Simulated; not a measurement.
CaC2-type HoC2

Level of theory: DFT, PBEsol, scalar-relativistic, collinear spin; plane waves to 420 eV with PAW datasets, 12×12×12 k-mesh, Gaussian smearing of 0.05 eV. The datasets are the program's generated set soft_2.

```
Ho C
1.0
    -1.80836    1.80836    3.06709
     1.80836   -1.80836    3.06709
     1.80836    1.80836   -3.06709
Ho C
1 2
Cartesian
  0.0000 0.0000 0.0000
  0.0000 0.0000 2.4200
  0.0000 0.0000 3.7142
```

The start was a prototype's sites filled with these elements; the Crystallography Open Database holds the compound in this structure.

Magnetic state: ferromagnetic, site spin moments Ho 3.61 μB.

Cell and atoms are those of this level's equilibrium.

Path: Γ–X–P–N–Γ–M–S | S0–Γ | X–R | G–M, with Γ = (0.000, 0.000, 0.000), X = (0.000, 0.000, 0.500), P = (0.250, 0.250, 0.250), N = (0.000, 0.500, 0.000), M = (0.500, 0.500, -0.500), S = (0.337, 0.663, -0.337), S0 = (-0.337, 0.337, 0.337), R = (-0.174, 0.174, 0.500), G = (0.500, 0.500, -0.174) in reciprocal vectors of the calculation's cell.

Is it a metal or an insulator, and if it has a gap, where are the band edges on this path?

A metal: bands cross the Fermi level.

Levels between -5 and 3 eV from the Fermi level at the path's named points:
```tsv
point	spin	below E_F (eV)	above E_F (eV)
Γ	up	-4.72 -3.85 -3.85 -3.24 -2.39 -2.38 -2.38 -2.37 -1.98 -1.98	0.05 0.05 1.23
Γ	down	-4.47 -3.00 -3.00 -0.45 -0.28 -0.28	0.10 0.10 0.49 0.50 0.71 0.71 1.42
X	up	-4.56 -3.70 -3.60 -3.28 -3.15 -2.92 -2.88 -2.45 -2.39 -2.23 -2.20	
X	down	-4.49 -3.56 -3.30 -2.42 -0.43 -0.39 -0.33	0.26 0.31 0.48 0.69
P	up	-4.30 -4.30 -3.28 -3.28 -3.25 -3.15 -2.40 -2.40 -2.32 -1.83	0.40 0.40
P	down	-4.23 -4.23 -2.24 -0.58 -0.58 -0.40	0.01 0.01 0.35 0.69 0.92 0.92
N	up	-4.48 -3.39 -3.26 -3.23 -3.18 -2.54 -2.48 -2.31 -2.18	2.76
N	down	-4.47 -2.68 -0.63 -0.44 -0.32 -0.09	0.37 0.40 0.65
M	up	-3.92 -3.92 -3.18 -3.02 -3.02 -3.02 -2.43 -2.23 -2.02 -2.02 -0.20	
M	down	-3.58 -3.58 -2.20 -0.51 -0.22 -0.22 -0.08	0.09 0.46 0.46 0.64
S and S0	up	-4.32 -3.31 -3.24 -3.18 -3.02 -2.80 -2.47 -2.34 -2.25	2.78
S and S0	down	-4.26 -2.82 -0.58 -0.42 -0.28	0.00 0.33 0.38 0.64
R and G	up	-4.65 -4.48 -3.28 -3.23 -3.16 -3.07 -3.02 -2.47 -2.38 -2.26 -0.10	
R and G	down	-4.59 -4.40 -3.04 -0.97 -0.42 -0.31 -0.18	0.30 0.40 0.64 0.67
```

Without a U the open 4f shell is pinned at the Fermi level, an artefact: in the real crystal it splits into occupied and empty levels away from it, and its large orbital moment is missing here. For elements this heavy, spin–orbit coupling would shift levels and gaps; it isn't included here. The run wasn't fully tested for a lower electronic state. Site moments are of spin, integrated over atomic spheres. No antiparallel order was tried.

The open shells may stand above their lowest state, and forces and pressures are less sure for it.

Cost: the run behind this (3 atoms in its input, 2 SCF iterations) took 31 s on 4 threads (processor not recorded). Command: `dft run input.yaml --threads 4 --pin off --max-ram 4096MiB --backend cpu --events-out ev --progress --plain --runs-dir out`. The program was a development build.
